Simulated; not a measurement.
Computed with an electronic-structure code, DFT PBE, scalar-relativistic, plane waves, PAW. Each cell gets a short relaxation within its symmetry: 420 eV, a coarse mesh through Γ, smearing of 0.2 eV, at most 16 steps to 0.08 eV/Å and 0.8 GPa. No spin polarisation. Energies are free energies per atom, good to about 0.1 eV/atom between metallic cells, end volumes are rough, and groups of ends are read at 0.1 Å.

Two unrelaxed guesses for Sn₄P:

A.

```yaml
crystal:
  lattice:
    - [5.01000, 0.00000, 0.00000]
    - [0.00000, 5.01000, 0.00000]
    - [0.00000, 0.00000, 5.01000]
  atoms:
    - { symbol: Sn, position: [0.00000, 0.50000, 0.50000] }
    - { symbol: Sn, position: [0.50000, 0.00000, 0.50000] }
    - { symbol: Sn, position: [0.50000, 0.50000, 0.00000] }
    - { symbol: Sn, position: [0.00000, 0.00000, 0.00000] }
    - { symbol: P, position: [0.50000, 0.50000, 0.50000] }
```

B.

```yaml
crystal:
  lattice:
    - [-3.41737, 3.41737, 2.99459]
    - [3.41737, -3.41737, 2.99459]
    - [3.41737, 3.41737, -2.99459]
  atoms:
    - { symbol: Sn, position: [0.85952, 0.35952, 0.71904] }
    - { symbol: Sn, position: [0.64048, 0.14048, 0.28096] }
    - { symbol: Sn, position: [0.35952, 0.64048, 0.50000] }
    - { symbol: Sn, position: [0.14048, 0.85952, 0.50000] }
    - { symbol: P, position: [0.00000, 0.00000, 0.00000] }
```

Question: Which is lower as given, and which after relaxing?

Answer: As given, A is lower by 1.43 eV/atom. Relaxed, B is lower by 0.23 eV/atom, so the order turns round. A goes from Pm-3m at 25.2 Å³/atom to Pm-3m at 30.1 Å³/atom and gains 0.15 eV/atom. B goes from I422 at 28.0 Å³/atom to I422 at 26.8 Å³/atom and gains 1.81 eV/atom. The closest pair in A goes from Sn–P at 2.50 Å to Sn–P at 2.66 Å. The closest pair in B goes from Sn–Sn at 2.12 Å to Sn–P at 2.97 Å. At the end: counting Sn atoms around P (those within 1.25 times the shortest such distance or 1.15 times the sum of covalent radii; the shortest distance is added where it is long for a bond), A has P 6 and B has P 8 from 3.0 Å.

Time and hardware: of two of the runs behind this (PBE cell relaxation; inputs of 5 atoms), the shorter took 6.2 s of wall time and the longer 52 s, on one thread of Intel Xeon at 2.7 GHz. Launch command: `dft run input.yaml --threads 1 --pin off --max-ram 2560MiB --backend cpu --events-out ev --progress --plain --runs-dir out`. The hosts were shared, and the program was a development build.
